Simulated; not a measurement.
An input and the part of its output that reports the observables at the nuclei.

The cell is an entry of the Crystallography Open Database (COD), ions relaxed with PBE at fixed cell.

```yaml
crystal:
  lattice:
    - [4.5999991957, 2.6558107739, 3.62667]
    - [-4.5999991957, 2.6558107739, 3.62667]
    - [0.0, -5.3116215478, 3.62667]
  atoms:
    - { symbol: Mo, position: [0.2119710428, 0.405492488, 0.5509036742] }
    - { symbol: Mo, position: [0.5509036742, 0.2119710428, 0.405492488] }
    - { symbol: Mo, position: [0.405492488, 0.5509036742, 0.2119710428] }
    - { symbol: Mo, position: [0.7880289572, 0.594507512, 0.4490963258] }
    - { symbol: Mo, position: [0.4490963258, 0.7880289572, 0.594507512] }
    - { symbol: Mo, position: [0.594507512, 0.4490963258, 0.7880289572] }
    - { symbol: S, position: [0.2193562176, 0.2193562176, 0.2193562176] }
    - { symbol: S, position: [0.7806437824, 0.7806437824, 0.7806437824] }
    - { symbol: S, position: [0.3872295142, 0.1317310079, 0.7356753923] }
    - { symbol: S, position: [0.7356753923, 0.3872295142, 0.1317310079] }
    - { symbol: S, position: [0.1317310079, 0.7356753923, 0.3872295142] }
    - { symbol: S, position: [0.6127704858, 0.8682689921, 0.2643246077] }
    - { symbol: S, position: [0.2643246077, 0.6127704858, 0.8682689921] }
    - { symbol: S, position: [0.8682689921, 0.2643246077, 0.6127704858] }
kpoints:
  mp_grid: { grid: [5, 5, 5] }
scf:
  occupations: { method: fermi_dirac, width: 0.05 }
hamiltonian:
  xc: r2scan
  pseudopotentials: { kind: paw, frozen_core: stored }
output:
  forces: true
  stress: true
  populations: true
  efg: { quadrupole_moments_barn: { Mo: -0.022, S: -0.0694 } }
```

```sh
dft run input.yaml --threads 1 --pin off --max-ram 3072MiB --backend cpu --events-out ev --progress --plain --runs-dir out
```

Of the output, the block on the nuclei alone is shown; the set-up, the SCF iterations, energies, forces and stress are cut. One atom of each set with nearly equal values is shown.

```
--- PAW observables at the nuclei: V_zz in 10²¹ V/m², potentials from the cell's mean, atoms counted from 1 ---
  atom   1  Mo V_zz =    +2.127413   η = 0.4904   by run symmetry: allowed   C_q = -1.1317 MHz
            electrostatic potential = -6350.867938 V   contact ρ = none
  atom   7  S  V_zz =    -1.196687   η = 0.0000   by run symmetry: allowed   C_q = +2.0081 MHz
            electrostatic potential = -1636.715987 V   contact ρ = none
  atom   9  S  V_zz =    -4.378215   η = 0.9029   by run symmetry: allowed   C_q = +7.3470 MHz
            electrostatic potential = -1635.889111 V   contact ρ = none
```

The run took 36 s of wall time (36 s of CPU time) and 1.2 GiB at its peak, on 1 thread of Intel Xeon 6975P-C (Granite Rapids) (x86_64; 16 cores open to the job, memory cap 3.0 GiB, no GPU), a shared host with a load of 0.3 a core.

The largest force is 0.3 eV/Å, so the atoms aren't at the calculated equilibrium and relaxing them would move these values. With no gap above 0.1 eV, as in a metal, the gradients can converge slowly in k. Without spin–orbit coupling (the program notes it for Mo) the gradients can shift by some per cent, and by up to a factor of two, as the program warns.
